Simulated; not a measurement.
A crystal relaxed with r2SCAN has space group R-3m:H (No. 166) and a = 4.469 Å, c = 23.710 Å.

| atom | site | x | y | z |
| --- | --- | --- | --- | --- |
| Xx | 3a | 0.0000 | 0.0000 | 0.0000 |
| Sb | 3b | 0.6667 | 0.3333 | 0.8333 |
| Te | 6c | 0.3333 | 0.6667 | 0.9059 |

With r2SCAN the gap is 0.31 eV and direct, at Γ. With HSE06 the gap is 0.41 eV and direct, at Γ. The PBE gap is direct at Γ: 0.15 eV. Meshes: r2SCAN 6×6×6, HSE06 4×4×4, PBE 6×6×6.

Q: Which element is Xx?
A. Ga
B. In
C. B
D. Tl

A: D. Xx is Tl: TlSbTe2, ordered on the rocksalt lattice (R-3m) with 4 atoms a cell. Tl has 6 Te at 3.41 Å; Sb has 6 Te at 3.10 Å; Te has 3 Sb at 3.10 Å and 3 Tl at 3.41 Å.

No spin polarisation. The prototype was imposed, so other structures may be more stable.

Spin-orbit coupling is left out; in compounds of Pb, Bi, Tl or Hg it can lower a gap by up to about 1 eV, split its edges or invert the bands.

Time and hardware: 7 timed runs behind this (inputs of 4 atoms) took 10 s to 5.5 min of wall time each (median 63 s), on 2 threads of Intel Xeon at 2.7 GHz. The hosts were shared with other jobs. The program was a development build.
